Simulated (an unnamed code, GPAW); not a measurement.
**A 6-layer slab of Co(0001): converging a work function**

How do cutoff, mesh, smearing and the dipole layer change the work function of a 6-layer slab of Co(0001)?

Program: GPAW 26.7.0 and the unnamed code. Level of theory: unnamed-code plane waves; slab in vacuum with a dipole correction, relaxation, in the first sound run; inputs show where later runs differ. Results are calculated unless marked as measured.

**1. The structure**

The cell holds 6 atoms: 6 Co. Cell: a = 2.510 Å, b = 2.510 Å, c = 28.178 Å, α = 90.0°, β = 90.0°, γ = 60.0°. Vacuum lies along c.

**2. Relaxation**

The atoms are relaxed first, since the surface dipole, and with it the work function, follows the positions of the outer layers. The lowest 3 atoms are held at bulk positions and keep their forces.

Input file input.yaml:

```yaml
crystal:
  lattice:
    - [2.51, 0.0, 0.0]
    - [1.255, 2.1737237635, 0.0]
    - [0.0, 0.0, 28.17805]
  atoms:
    - { symbol: Co, position: [0.6666666667, 0.6666666667, 0.3193975453], spin: 1.7 }
    - { symbol: Co, position: [0.0, 0.0, 0.3916385272], spin: 1.7 }
    - { symbol: Co, position: [0.6666666667, 0.6666666667, 0.4638795091], spin: 1.7 }
    - { symbol: Co, position: [0.0, 0.0, 0.5361204909], spin: 1.7 }
    - { symbol: Co, position: [0.6666666667, 0.6666666667, 0.6083614728], spin: 1.7 }
    - { symbol: Co, position: [0.0, 0.0, 0.6806024547], spin: 1.7 }
magnetization:
  spin_polarized: true
kpoints:
  mp_grid: { grid: [14, 14, 1] }
hamiltonian:
  xc: pbe
scf:
  occupations: { method: fermi_dirac, width: 0.1 }
efield:
  axis: 3
  dipole_correction: true
  ramp_width: 0.05
relax:
  f_tol: 0.02
  max_steps: 60
  constraints: [{ sites: [0, 1, 2] }]
output:
  write_potential: true
  write_density: true
  volumetric_format: npy
```

Run with:

```sh
$ dft run input.yaml --threads 4 --pin off --max-ram 8192MiB --backend cpu --events-out ev --progress --plain --runs-dir out
```

Numbers of over 12 decimals in the logs are rounded to 6 here.

The program printed:

```text
Engine: dft, x86_64-unknown-linux-gnu
Pseudopotentials: kind: paw
Pseudopotential: Co, paw, valence charge 17, recommended cutoff 420 eV (normal), Co.paw
Functional definition: PBE
  parameter kappa = 0.804
  parameter beta = 0.066725
  exchange = pbe_x(kappa = kappa, mu = beta*pi^2/3)
  correlation = pbe_c(beta = beta)
Crystal: 6 atoms, lattice volume = 153.741 Å³
Basis set: ecut = 420 eV, 3017 PW (Γ), exchange–correlation on 36×36×384 points (8 copies of the dense FFT grid, shifted against one another)
Bands: 68, of which v1, the nominal top of the filled ones, is band 51 counted from 1 (50 counted from 0)
Symmetry: 6 space group operations
k-points: 24 of 196 (time reversal used)
Non-local potential: Co, projectors of the file, l = 0: 3, l = 1: 2, l = 2: 3, l = 3: 1
PAW form: soft (Blöchl's): semilocal exchange-correlation on the pseudo side does not see the compensation charge
PAW one-centre angular grid: Co, 590 points (default); XC on 64 Gauss nodes
Initial density: superposition of atomic densities (neutral atoms: chi_scale 0, normalization atom)
Starting moments: Σ|m| = 10.2 μB on 6 of 6 sites
Initial wavefunctions: pseudopotential atomic-orbital guess
Functional: x = pbe(κ = 0.804, μ = 0.219515), c = pbe(β = 0.066725)
SCF iter   1: F=—  HF=-30752.916654 eV  |F-HF|=—  |Δ(HF+E_count)|=         —  Δρ=5.85e-2 (↑1.25e-2 ↓5.85e-2)  dr2=9.49e0  dr2_m=9.92e-1  M=10.176 μB ∫|m|=10.499 μB  β_m=1.00  ethr=3.10e-3  p=0.000 e·Å  D=5.84e-13 V/Å  ΔV_dip=-0.00 eV  dr2_dipole=5.38e-7  V_vac-E_F(+/−)=7.55/7.55 eV  ⟨swp⟩=10.0  Hψ=16057  notcnv=0  defer=61
Mixer restart at iter 1: flushing history
efield: sawtooth ramp at fractional position 0.9750 (placed from the atoms, in the widest stretch of the axis that holds none; the zero of the levels goes with the place), width 0.0500; the density the first Hamiltonian is built on has a dipole p = 0.000 e·Å; the dipole correction subtracts the counter field D = 5.84e-13 V/Å, which shifts the + side's vacuum level by -0.00 eV against the − side's; the planar-averaged density in the ramp window peaks in size at 3.3e-6 e/Å³
preconditioner: auto → LDOS  [metal: Δε(μ)=0.005 eV  Ē_g=7.373 eV  σ=0.100 eV  W_gap=0.01  n_scr=22 (ndim 8)  ℏωp=22.0 eV  f_vac=0.521  D(μ)=6.94/eV (n_scr^D=24)]
spin=Collinear: LDOS preconditioning applied to the charge; magnetization (m = ρ↑ − ρ↓) channel mixes plain (no charge-response kernel on spin).
SCF iter   2: F=—  HF=-30751.716347 eV  |F-HF|=—  |Δ(HF+E_count)|=    1.20e0  Δρ=1.28e-2 (↑1.28e-2 ↓8.67e-3)  dr2=6.20e-1  dr2_m=1.07e-1  M=10.182 μB ∫|m|=10.912 μB  β_m=0.34  ethr=3.10e-3  p=-0.000 e·Å  D=-1.03e-5 V/Å  ΔV_dip=0.00 eV  dr2_dipole=1.01e-7  V_vac-E_F(+/−)=6.54/6.53 eV  ⟨swp⟩=2.7  Hψ=5787  notcnv=0  defer=138
density mixer auto → msr1: a metal under ldos (density of states about μ 3.27 of a free-electron gas's, 22 screened modes)
SCF iter   3: F=—  HF=-30753.661345 eV  |F-HF|=—  |Δ(HF+E_count)|=    1.94e0  Δρ=5.26e-3 (↑5.26e-3 ↓4.63e-3)  dr2=1.05e-1  dr2_m=2.14e-2  M=10.170 μB ∫|m|=11.018 μB  β_m=0.48  ethr=6.08e-4  p=-0.000 e·Å  D=-1.30e-5 V/Å  ΔV_dip=0.00 eV  dr2_dipole=5.16e-9  V_vac-E_F(+/−)=5.93/5.93 eV  ⟨swp⟩=2.9  Hψ=5454  notcnv=0  defer=140
SCF iter   4: F=—  HF=-30755.203537 eV  |F-HF|=—  |Δ(HF+E_count)|=         —  Δρ=5.23e-3 (↑5.23e-3 ↓2.95e-3)  dr2=6.77e-2  dr2_m=7.23e-3  M=10.208 μB ∫|m|=11.206 μB  β_m=0.48  ethr=1.03e-4  p=-0.000 e·Å  D=-1.12e-5 V/Å  ΔV_dip=0.00 eV  dr2_dipole=7.69e-9  V_vac-E_F(+/−)=5.27/5.27 eV  ⟨swp⟩=2.9  Hψ=6835  notcnv=0  defer=139
SCF iter   5: F=—  HF=-30755.432407 eV  |F-HF|=—  |Δ(HF+E_count)|=   2.29e-1  Δρ=2.49e-3 (↑2.10e-3 ↓2.49e-3)  dr2=2.02e-2  dr2_m=1.47e-3  M=10.126 μB ∫|m|=11.142 μB  β_m=0.69  ethr=6.64e-5  p=-0.000 e·Å  D=-8.74e-6 V/Å  ΔV_dip=0.00 eV  dr2_dipole=2.42e-8  V_vac-E_F(+/−)=5.14/5.14 eV  ⟨swp⟩=2.1  Hψ=5897  notcnv=0  defer=163
SCF iter   6: F=—  HF=-30755.482711 eV  |F-HF|=—  |Δ(HF+E_count)|=   5.03e-2  Δρ=1.34e-3 (↑1.12e-3 ↓1.34e-3)  dr2=5.76e-3  dr2_m=1.76e-4  M=10.080 μB ∫|m|=11.110 μB  β_m=0.78  ethr=1.98e-5  p=-0.000 e·Å  D=-3.16e-6 V/Å  ΔV_dip=0.00 eV  dr2_dipole=1.75e-9  V_vac-E_F(+/−)=5.06/5.06 eV  ⟨swp⟩=2.3  Hψ=6094  notcnv=0  defer=166
SCF iter   7: F=—  HF=-30755.488294 eV  |F-HF|=—  |Δ(HF+E_count)|=   5.58e-3  Δρ=1.53e-3 (↑1.53e-3 ↓1.12e-3)  dr2=8.87e-3  dr2_m=1.01e-4  M=10.061 μB ∫|m|=11.098 μB  β_m=0.60  ethr=5.65e-6  p=-0.000 e·Å  D=-2.41e-6 V/Å  ΔV_dip=0.00 eV  dr2_dipole=2.17e-8  V_vac-E_F(+/−)=5.02/5.02 eV  ⟨swp⟩=2.4  Hψ=6362  notcnv=0  defer=170
SCF iter   8: F=—  HF=-30755.486511 eV  |F-HF|=—  |Δ(HF+E_count)|=   1.78e-3  Δρ=1.43e-4 (↑8.89e-5 ↓1.43e-4)  dr2=4.90e-5  dr2_m=9.02e-6  M=10.057 μB ∫|m|=11.098 μB  β_m=0.70  ethr=5.65e-6  p=-0.000 e·Å  D=-4.68e-7 V/Å  ΔV_dip=0.00 eV  dr2_dipole=2.57e-11  V_vac-E_F(+/−)=5.00/5.00 eV  ⟨swp⟩=3.1  Hψ=6743  notcnv=0  defer=170
SCF iter   9: F=—  HF=-30755.486548 eV  |F-HF|=—  |Δ(HF+E_count)|=   3.80e-5  Δρ=6.03e-5 (↑4.66e-5 ↓6.03e-5)  dr2=1.56e-5  dr2_m=1.57e-6  M=10.055 μB ∫|m|=11.100 μB  β_m=0.72  ethr=4.80e-8  p=-0.000 e·Å  D=-4.37e-7 V/Å  ΔV_dip=0.00 eV  dr2_dipole=4.65e-11  V_vac-E_F(+/−)=4.99/4.99 eV  ⟨swp⟩=2.3  Hψ=5938  notcnv=0  defer=170
SCF iter  10: F=—  HF=-30755.486554 eV  |F-HF|=—  |Δ(HF+E_count)|=   5.40e-6  Δρ=2.61e-5 (↑1.28e-5 ↓2.61e-5)  dr2=2.22e-6  dr2_m=1.78e-7  M=10.054 μB ∫|m|=11.101 μB  β_m=0.78  ethr=1.53e-8  p=0.000 e·Å  D=1.56e-7 V/Å  ΔV_dip=-0.00 eV  dr2_dipole=9.05e-10  V_vac-E_F(+/−)=4.98/4.98 eV  ⟨swp⟩=2.1  Hψ=4653  notcnv=0  defer=170
SCF iter  11: F=-30755.486553 eV  HF=-30755.486555 eV  |F-HF|=1.79e-6  |Δ(HF+E_count)|=   1.06e-6  Δρ=2.59e-5 (↑1.78e-5 ↓2.59e-5)  dr2=2.17e-6  dr2_m=6.35e-8  M=10.054 μB ∫|m|=11.101 μB  ethr=2.17e-9  p=-0.000 e·Å  D=-5.17e-7 V/Å  ΔV_dip=0.00 eV  dr2_dipole=9.69e-10  V_vac-E_F(+/−)=4.98/4.98 eV  ⟨swp⟩=9.2  Hψ=26541  notcnv=0
SCF 1 converged in 11 iterations: F = -30755.486553 eV  dr2 = 2.17e-6
  greatest PAW one-centre occupation: 1.002 electrons in one spin orbital (limit 2), on the Co atom at site 0 (counted from 0), in its partial waves of l = 1
relax step   1: F+E_penalty+E_count = -30755.48655314 eV  Δ(F+E_penalty+E_count) = +0.000e0 eV  max|allowed force component| = 4.545e-1 eV/Å  Δτ_max = 0.0000 Å  (11 SCF iters, dr2 threshold 1.00e-5 eV, accepted)
Initial density: handed on by an earlier stage of this run
Starting moments: Σ|m| = 10.2 μB on 6 of 6 sites; this step starts from the density that it was given
Initial wavefunctions: those handed on with the density
[...]
preconditioner: auto → LDOS  [metal: Δε(μ)=0.044 eV  Ē_g=7.257 eV  σ=0.100 eV  W_gap=0.11  n_scr=14 (ndim 8)  ℏωp=22.0 eV  f_vac=0.531  D(μ)=5.73/eV (n_scr^D=22)]
spin=Collinear: LDOS preconditioning applied to the charge; magnetization (m = ρ↑ − ρ↓) channel mixes plain (no charge-response kernel on spin).
SCF iter   2: F=—  HF=-30755.512969 eV  |F-HF|=—  |Δ(HF+E_count)|=   5.99e-5  Δρ=1.50e-4 (↑1.50e-4 ↓1.28e-4)  dr2=6.40e-4  dr2_m=2.80e-6  M=10.009 μB ∫|m|=11.037 μB  β_m=0.31  ethr=1.66e-6  p=0.002 e·Å  D=1.97e-3 V/Å  ΔV_dip=-0.06 eV  dr2_dipole=3.57e-4  V_vac-E_F(+/−)=4.93/4.99 eV  ⟨swp⟩=2.0  Hψ=4662  notcnv=0  defer=177
density mixer auto → msr1: a metal under ldos (density of states about μ 2.88 of a free-electron gas's, 22 screened modes)
SCF iter   3: F=—  HF=-30755.512958 eV  |F-HF|=—  |Δ(HF+E_count)|=   1.16e-5  Δρ=1.64e-4 (↑1.64e-4 ↓8.23e-5)  dr2=1.94e-4  dr2_m=1.34e-5  M=10.009 μB ∫|m|=11.037 μB  β_m=0.45  ethr=6.27e-7  p=0.002 e·Å  D=1.85e-3 V/Å  ΔV_dip=-0.05 eV  dr2_dipole=9.73e-5  V_vac-E_F(+/−)=4.93/4.98 eV  ⟨swp⟩=1.7  Hψ=3621  notcnv=0  defer=177
SCF iter   4: F=—  HF=-30755.512974 eV  |F-HF|=—  |Δ(HF+E_count)|=   1.63e-5  Δρ=9.37e-5 (↑3.92e-5 ↓9.37e-5)  dr2=1.49e-5  dr2_m=3.81e-6  M=10.010 μB ∫|m|=11.038 μB  β_m=0.43  ethr=1.90e-7  p=0.002 e·Å  D=1.90e-3 V/Å  ΔV_dip=-0.05 eV  dr2_dipole=1.99e-6  V_vac-E_F(+/−)=4.93/4.98 eV  ⟨swp⟩=1.8  Hψ=3852  notcnv=0  defer=177
SCF iter   5: F=—  HF=-30755.512981 eV  |F-HF|=—  |Δ(HF+E_count)|=   6.54e-6  Δρ=4.21e-5 (↑4.05e-5 ↓4.21e-5)  dr2=1.67e-6  dr2_m=2.21e-6  M=10.010 μB ∫|m|=11.038 μB  β_m=0.66  ethr=1.46e-8  p=0.002 e·Å  D=1.93e-3 V/Å  ΔV_dip=-0.05 eV  dr2_dipole=5.97e-7  V_vac-E_F(+/−)=4.93/4.98 eV  ⟨swp⟩=2.5  Hψ=5453  notcnv=0  defer=177
SCF iter   6: F=—  HF=-30755.512987 eV  |F-HF|=—  |Δ(HF+E_count)|=   6.51e-6  Δρ=2.82e-5 (↑2.82e-5 ↓1.03e-5)  dr2=9.66e-6  dr2_m=2.77e-7  M=10.011 μB ∫|m|=11.039 μB  β_m=0.56  ethr=1.64e-9  p=0.002 e·Å  D=1.99e-3 V/Å  ΔV_dip=-0.06 eV  dr2_dipole=3.43e-6  V_vac-E_F(+/−)=4.93/4.98 eV  ⟨swp⟩=2.8  Hψ=6443  notcnv=0  defer=177  recentre
SCF iter   7: F=—  HF=-30755.512987 eV  |F-HF|=—  |Δ(HF+E_count)|=   4.52e-8  Δρ=1.27e-5 (↑1.27e-5 ↓9.32e-6)  dr2=1.03e-6  dr2_m=7.03e-8  M=10.011 μB ∫|m|=11.039 μB  β_m=0.58  ethr=1.64e-9  p=0.002 e·Å  D=2.01e-3 V/Å  ΔV_dip=-0.06 eV  dr2_dipole=4.59e-7  V_vac-E_F(+/−)=4.92/4.98 eV  ⟨swp⟩=2.5  Hψ=5446  notcnv=0  defer=177
SCF iter   8: F=—  HF=-30755.512987 eV  |F-HF|=—  |Δ(HF+E_count)|=   8.54e-8  Δρ=7.54e-6 (↑7.54e-6 ↓5.85e-6)  dr2=9.02e-8  dr2_m=2.89e-8  M=10.011 μB ∫|m|=11.039 μB  β_m=0.55  ethr=1.01e-9  p=0.002 e·Å  D=2.01e-3 V/Å  ΔV_dip=-0.06 eV  dr2_dipole=2.54e-9  V_vac-E_F(+/−)=4.92/4.98 eV  ⟨swp⟩=2.1  Hψ=4539  notcnv=0  defer=177
SCF iter   9: F=—  HF=-30755.512987 eV  |F-HF|=—  |Δ(HF+E_count)|=   2.99e-8  Δρ=2.81e-6 (↑2.41e-6 ↓2.81e-6)  dr2=2.01e-7  dr2_m=5.76e-9  M=10.011 μB ∫|m|=11.039 μB  β_m=0.55  ethr=8.84e-11  p=0.002 e·Å  D=2.00e-3 V/Å  ΔV_dip=-0.06 eV  dr2_dipole=1.13e-7  V_vac-E_F(+/−)=4.92/4.98 eV  ⟨swp⟩=2.9  Hψ=5724  notcnv=0  defer=177
SCF iter  10: F=—  HF=-30755.512987 eV  |F-HF|=—  |Δ(HF+E_count)|=   2.91e-8  Δρ=1.22e-6 (↑1.22e-6 ↓9.75e-7)  dr2=1.52e-8  dr2_m=8.05e-10  M=10.011 μB ∫|m|=11.039 μB  β_m=0.49  ethr=8.84e-11  p=0.002 e·Å  D=2.00e-3 V/Å  ΔV_dip=-0.06 eV  dr2_dipole=5.83e-9  V_vac-E_F(+/−)=4.92/4.98 eV  ⟨swp⟩=1.2  Hψ=3296  notcnv=0  defer=177
SCF iter  11: F=-30755.512987 eV  HF=-30755.512987 eV  |F-HF|=2.78e-8  |Δ(HF+E_count)|=   3.45e-9  Δρ=3.55e-6 (↑6.01e-7 ↓3.55e-6)  dr2=3.19e-8  dr2_m=3.62e-9  M=10.011 μB ∫|m|=11.039 μB  ethr=1.49e-11  p=0.002 e·Å  D=2.00e-3 V/Å  ΔV_dip=-0.06 eV  dr2_dipole=1.09e-9  V_vac-E_F(+/−)=4.92/4.98 eV  ⟨swp⟩=7.3  Hψ=20068  notcnv=0
SCF 4 converged in 11 iterations: F = -30755.512987 eV  dr2 = 3.19e-8
relax step   4: F+E_penalty+E_count = -30755.51298710 eV  Δ(F+E_penalty+E_count) = -2.619e-4 eV  max|allowed force component| = 7.528e-4 eV/Å  Δτ_max = 0.0103 Å  (11 SCF iters, accepted)
NSCF: frozen V_eff on 24 k-points
the band table was solved once a step of the walk had ended and its energy, with any forces and stress, was formed, with the checks that follow a solve (17694 applications of the Hamiltonian). They found nothing against the state; the energy, forces and stress were not computed again (output.eigenvalues in the input reference)
WARN: The output density's exchange-correlation potential varies sharply where the density is thin. Do not read a vacuum level from v_tot or v_xc, or from such a field of the output density. On a cell that repeats whose density bears no net charge and no dipole along the vacuum's axis use v_es (v_loc + v_h of the components); under efield.dipole_correction with no amplitude use v_es + v_field, which holds any externa [...]
SCF converged after 11 iterations
Magnetization: 10.0113 μB (56.0056 up, 45.9944 down)
Absolute magnetization: 11.0429 μB (∫|ρ↑−ρ↓|, with the PAW one-centre terms)
Spin contamination: 0.2070 ħ² per cell (⟨S²⟩ above its minimum at these occupations)
Per-site moments (μB) at R_I (Å): [(1.808404, 1.030734), (1.744355, 1.030734), (1.697214, 1.015617), (1.694391, 1.015617), (1.729301, 1.001699), (1.782818, 1.001699)]
Free energy (F): -30755.512987 eV
Harris-Foulkes:  -30755.512987 eV  (|F-HF|=2.78e-8)
Internal energy: -30755.318800 eV  (E = F + TS)
E sigma→0 (E₀):  -30755.415894 eV
Entropy (-TS):   -0.194187 eV (-32.364 meV/atom)
Fermi energy:    5.153361 eV
Dipole field:    D = 0.002051 V/Å  (p = 0.001743 e·Å, saw-weighted, corrected)
Work function:   Φ+ = 4.9243 eV   Φ− = 4.9821 eV
Levels:          The Fermi level and band energies are counted from a zero that moves with the ramp; work functions are not
--- Per-component energies (eV) ---
  E_band       = -2839.628175
  E_kinetic    = 2715.515613
  E_local      = -285907.115519  (includes V_loc(G=0)·N_el)
  E_nonlocal   = 2729.778099
  E_hartree    = 140892.043475
  E_xc         = -950.043102
  E_vxc        = -1225.613500  (∫ρ·V_xc dr)
  E_paw        = -9093.940799  (= ΣΔE_a)
  E_vpaw       = -2936.320453  (= ΣTr[D̂ρ^β])
  E_aug_tail   = 0.000448  (compensation charges beyond the density's cutoff)
  E_efield     = 0.000002  (sawtooth field / dipole correction)
  E_vefield    = 0.007483  (∫n·V_field dr)
  E_ewald      = 118858.442983
  E_smearing   = -0.194187  (= −TS)
  E_closure    = 0.000000  (closes the sum)
  Σ components = -30755.512987   (vs F -30755.512987, Δ=0.00e0)
--- Forces (eV/Å), atoms counted from 1 ---
  atom   1  Co     0.00000000     0.00000000     0.46116194
  atom   2  Co     0.00000000     0.00000000    -0.42208372
  atom   3  Co    -0.00000000    -0.00000000    -0.03813771
  atom   4  Co     0.00000000     0.00000000    -0.00069688
  atom   5  Co    -0.00000000    -0.00000000     0.00047798
  atom   6  Co     0.00000000    -0.00000000    -0.00075280
  max |Σ_I F_I| component: 3.12e-5 eV/Å
--- Band table (eV; the first three rows and the last of 48) ---
  k-point 0 ↑: bands = [... 47 lower, 3.2775, 3.3086, 3.5243, 3.5243, 3.8169, 3.8169, 4.0815, 4.0815, ... 13 higher]
  k-point 1 ↑: bands = [... 47 lower, 3.2401, 3.2464, 3.5036, 3.5046, 3.7103, 3.8024, 3.8584, 4.0090, ... 13 higher]
  k-point 2 ↑: bands = [... 47 lower, 3.0951, 3.2394, 3.2409, 3.4781, 3.4982, 3.7737, 3.7804, 4.0718, ... 13 higher]
  k-point 23 ↓: bands = [... 47 lower, 5.9143, 5.9919, 6.0756, 6.1020, 6.1512, 6.2254, 6.2331, 9.9535, ... 13 higher]
--- Relaxed structure (4 steps of the walk, 4 accepted, 0 SCFs on fresh bases) ---
  F+E_penalty+E_count = -30755.51298710 eV   max|allowed force component| = 7.528e-4 eV/Å
  atoms:
    - { symbol: Co, position: [0.666667, 0.666667, 0.319398] }
    - { symbol: Co, position: [0.0, 0.0, 0.391639] }
    - { symbol: Co, position: [0.666667, 0.666667, 0.463880] }
    - { symbol: Co, position: [-6.657762697244987e-19, 0, 0.534518] }
    - { symbol: Co, position: [0.666667, 0.666667, 0.606901] }
    - { symbol: Co, position: [-1.890219898827933e-18, 0, 0.676053] }
```

It took 36 s on 4 threads of AMD EPYC 9R14 (Zen 4), shared host; peak memory 0.81 GiB; 2.2 min of CPU time.

Step by step:

```csv
step,energy less that of the first step (eV),largest force component (eV/Å)
1,0.0000,0.4545
2,-0.0169,0.2836
3,-0.0262,0.0575
4,-0.0264,0.0008
```

Forces are held to the 6 operations that the run works with; a distortion that breaks them can't arise in this run.

The atoms that moved most (Å):

```
atom     dx     dy      dz  length
 Co6  0.000  0.000  -0.128   0.128
 Co4  0.000  0.000  -0.045   0.045
 Co5  0.000  0.000  -0.041   0.041
```

Final coordinates:

```
Co
1.0
     2.51000    0.00000    0.00000
     1.25500    2.17372    0.00000
     0.00000    0.00000   28.17805
Co
6
Cartesian
  2.5100 1.4491 9.0000
  0.0000 0.0000 11.0356
  2.5100 1.4491 13.0712
  0.0000 0.0000 15.0617
  2.5100 1.4491 17.1013
  0.0000 0.0000 19.0498
```

This step gave:

```yaml
free_energy: -30755.5130 eV
smearing_term_ts: 0.1942 eV
magnetization: 10.01 μB
absolute_magnetization: 11.04 μB
site_moments: 1.808, 1.744, 1.697, 1.694, 1.729, 1.783 μB
symmetry_operations: 6
upper_work_function: 4.924 eV
lower_work_function: 4.982 eV
dipole_along_the_normal: 0.001743 e·Å
dipole_field: 0.002051 V/Å
vacuum_level_above: 10.08 eV
vacuum_level_below: 10.14 eV
```

The electrostatic potential energy of an electron (with the applied field's), less the Fermi level, planar mean oscillates, so the rows of the table below give means over windows of 2.05 Å about each position, cut where the curve ends. Its maxima inside the range that stand out by 2 % of the span (Å: eV): 10.0: -0.721, 12.0: -0.696, 14.1: -1.06, 16.1: -0.815, 18.1: -1.52. Its minima: 9.0: -20.0, 11.0: -20.2, 13.1: -20.2, 15.1: -20.1, 17.2: -20.1, 19.1: -20.1.

Electrostatic potential energy of an electron (with the applied field's), less the Fermi level, planar mean against z; means over each step:

z (Å), electrostatic potential energy of an electron (with the applied field's), less the Fermi level, planar mean (eV) and a bar from the least value:
```
     1.02        5.0 ##############################
     3.07        5.0 ##############################
     5.12        5.0 ##############################
     7.17        3.7 ############################
     9.22      -10.4 #
    11.28      -10.5 #
    13.32      -10.6 #
    15.37      -10.5 #
    17.42      -10.9 
    19.47       -9.0 ####
    21.52        4.7 #############################
    23.57        4.9 ##############################
    25.62        4.9 ##############################
    27.67        4.9 ##############################
```

The valence density, planar mean (density) oscillates, so the rows of the table below give means over windows of 2.05 Å about each position, cut where the curve ends. Its maxima inside the range that stand out by 2 % of the span (Å: e/Å³): 9.0: 4.08, 11.0: 4.13, 13.1: 4.15, 15.1: 4.06, 17.2: 4.00, 19.1: 4.13. Its minima: 10.0: 0.302, 12.0: 0.300, 14.1: 0.320, 16.1: 0.302, 18.1: 0.339.

The valence density, planar mean by z; means over each step:

```
z (Å)  density (e/Å³)  rho spin (e/Å³)
 5.12          2.5e-4          -4.5e-5
 7.17          0.0455          0.00156
 9.22            1.51            0.153
11.28            1.52            0.149
13.32            1.53            0.145
15.37            1.52            0.145
17.42            1.55            0.149
19.47            1.43            0.153
21.52         0.00846          -2.6e-4
23.57          4.8e-5          -1.0e-5
```

Site moment by atom:

```
atom  site moment (μB)
 Co1              1.81
 Co2              1.74
 Co3              1.70
 Co4              1.69
 Co5              1.73
 Co6              1.78
```

The relaxation lowered the energy of the cell by 0.0264 eV.

(Continued in part 2 of 3.)

[Logs are printed without paths, hosts, clocks, repeated set-up lines and the standing remarks that a program may print on its own settings, such as how far it seeks lower states.]

[Hosts, paths, dates, database ids (printed as entryN), source tags and the programs' standing remarks are cut or masked in the printed files.]
